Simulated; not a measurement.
A generator proposed this cell of TiGe2.

```cif
data_structure
_symmetry_space_group_name_H-M 'P-3m1'
_symmetry_Int_Tables_number 164
_cell_length_a 3.4605
_cell_length_b 3.4605
_cell_length_c 5.6632
_cell_angle_alpha 90.000
_cell_angle_beta 90.000
_cell_angle_gamma 120.000
_cell_volume 58.73
loop_
_atom_site_label
_atom_site_type_symbol
_atom_site_symmetry_multiplicity
_atom_site_Wyckoff_symbol
_atom_site_fract_x
_atom_site_fract_y
_atom_site_fract_z
_atom_site_occupancy
Ti1 Ti 1 a 0.00000 0.00000 0.00000 1
Ge1 Ge 2 d 0.66667 0.33333 0.76209 1
```

These are results of DFT PBE, scalar-relativistic, plane waves, PAW, not measurements. Cutoff 420 eV; k points 6×6×4 on the computed 3-atom cell (Γ-centred); Gaussian smearing, width 0.10 eV; no spin polarisation.

The zero of energy is the elements' standard structures at the same level; no fitted shifts are applied.

Question: Estimate its pressure, forces and energy as it stands.

Answer: The pressure is 15.2 GPa (the mean over three directions, positive in compression), the largest force is 2.41 eV/Å, and the energy is +0.60 eV/atom against the elements. The shortest distance is 2.41 Å.

Question: How much does it gain on relaxing, and where does it end?

Answer: Relaxing gains about 0.71 eV/atom (the start's value is from the coarse mesh, so the gain is rough) in 18 ionic steps and ends at −0.12 eV/atom on the finer mesh. The symmetry stays P-3m1 (No. 164). The volume per atom shrinks by 12.9 %, from 19.6 to 17.1 Å³. The shortest distance goes from 2.41 Å (Ti–Ge) to 2.74 Å (Ti–Ge). The ratio c/a of the conventional cell changes by a factor of 1.34. Conventional cell: a = 3.000 Å, c = 6.561 Å. Ti has 6 Ge at 2.74 Å and 6 Ti at 3.00 Å; Ge is surrounded by 3 Ti at 2.74 Å and 9 Ge at 2.89–3.00 Å.

The last run used an 18×18×8 mesh (in the run's order of axes) for its 3-atom cell and Gaussian smearing of 0.10 eV. The relaxation can't lower the symmetry of the start. A structure relaxed within its symmetry needn't be a true minimum. Another cell of TiGe2 relaxed alike, in P4/mmm, lies 198 meV/atom lower, so this cell isn't the stable form at this level.

Wall time of the runs with 3 atoms in the input, where recorded: PBE single point (2 runs), 2.2 to 7.4 s each; PBE cell relaxation (3 runs), 30 s to 1.8 min each. They ran on one thread of Arm Neoverse V1. Launch command: `dft run input.yaml --threads 1 --pin off --max-ram 2560MiB --backend cpu --events-out ev --progress --plain --runs-dir out`. This isn't a like-for-like benchmark. The hosts were shared, and the program was a development build.
